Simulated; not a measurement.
# TlRh2: rattling a relaxed structure

These are results of DFT PBE, scalar-relativistic, plane waves, PAW, not measurements. Settings: cutoff 420 eV, Γ-centred mesh 10×10×10 on the computed 6-atom cell, Gaussian smearing of 0.10 eV; no spin polarisation.

The cell below (6 atoms, Fd-3m (No. 227)) is relaxed within its symmetry. It is a trial structure, and others of TlRh2 can lie lower.

```xyz
6
Lattice="0.0000 3.7603 3.7603 3.7603 0.0000 3.7603 3.7603 3.7603 0.0000" Properties=species:S:1:pos:R:3 pbc="T T T"
Tl    3.7603    3.7603    3.7603
Tl    5.6405    5.6405    5.6405
Rh    0.9401    0.9401    0.9401
Rh    0.9401    2.8202    2.8202
Rh    2.8202    2.8202    0.9401
Rh    2.8202    0.9401    2.8202
```

For the test it was strained at random by about 1.5 %, the atoms were moved at random (σ = 0.15 Å), and all was relaxed without symmetry on a coarse k mesh with 0.1 eV smearing.

The k mesh leaves about 4 meV/atom of noise in metals. Spin–orbit coupling is left out.

**Question.** What happens?

**Answer.** It doesn't return. The energy falls by 46 meV/atom on that mesh, the volume changes by -0.7 %, and the end has space group I-42d (No. 122) at a loose tolerance.

Wall-clock times with 6 atoms in the input, where recorded: PBE single point, 5.3 s; PBE cell relaxation (2 runs), 72 s to 10 min each. They ran on one thread of Intel Xeon Platinum 8259CL (Skylake/Cascade Lake). Each time covers all that its run computed. The hosts were shared, so the times are rough. The program was a development build.
